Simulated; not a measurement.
**What a trial cell of Ba3Ru relaxes into**

Computed with DFT PBE, scalar-relativistic, plane waves, PAW. Cutoff 420 eV, Γ-centred k mesh, Gaussian smearing, no spin polarisation in the final step.

The start puts Ba3Ru on the anti-ReO3 structure type (Pm-3m, No. 221), with Ru in place of Re, Ba in place of O, at a guessed volume.

```
Ba Ru
1.0
     5.41862    0.00000    0.00000
     0.00000    5.41862    0.00000
     0.00000    0.00000    5.41862
Ba Ru
3 1
Direct
  0.50000 0.00000 0.00000
  0.00000 0.50000 0.00000
  0.00000 0.00000 0.50000
  0.00000 0.00000 0.00000
```

Cell and atoms relax at zero pressure; the relaxation can't lower the symmetry of the start. After a coarse first stage the cell is made exact in the group found at 0.06 Å.

Energies over the elements count from the elements' standard structures at the same level, with no empirical corrections.

Which crystal results?

It keeps Pm-3m (No. 221). The result has the ReO3 structure. Conventional cell: a = 5.980 Å. Ba is coordinated by 2 Ru at 2.99 Å; Ru has 6 Ba at 2.99 Å.

```
Ba Ru
1.0
     5.98020    0.00000    0.00000
     0.00000    5.98020    0.00000
     0.00000    0.00000    5.98020
Ba Ru
3 1
Direct
  0.50000 0.00000 0.00000
  0.00000 0.50000 0.00000
  0.00000 0.00000 0.50000
  0.00000 0.00000 0.00000
```

What are its volume, energy, density and gap?

The volume per atom is 53.47 Å³. The density is 3.98 g/cm³ and the energy over the elements is 0.33 eV/atom. The gap on the 8×8×8 mesh is 0 eV (a metal).

The final run used a 8×8×8 mesh on its 4-atom cell and 0.10 eV smearing. For metals, differences of a few meV/atom aren't resolved. Symmetry constrained the relaxation, so the result can be a saddle point.

Cost: 3 runs of about 1.5 core-minutes in all, on Arm Neoverse V1 (shared hosts).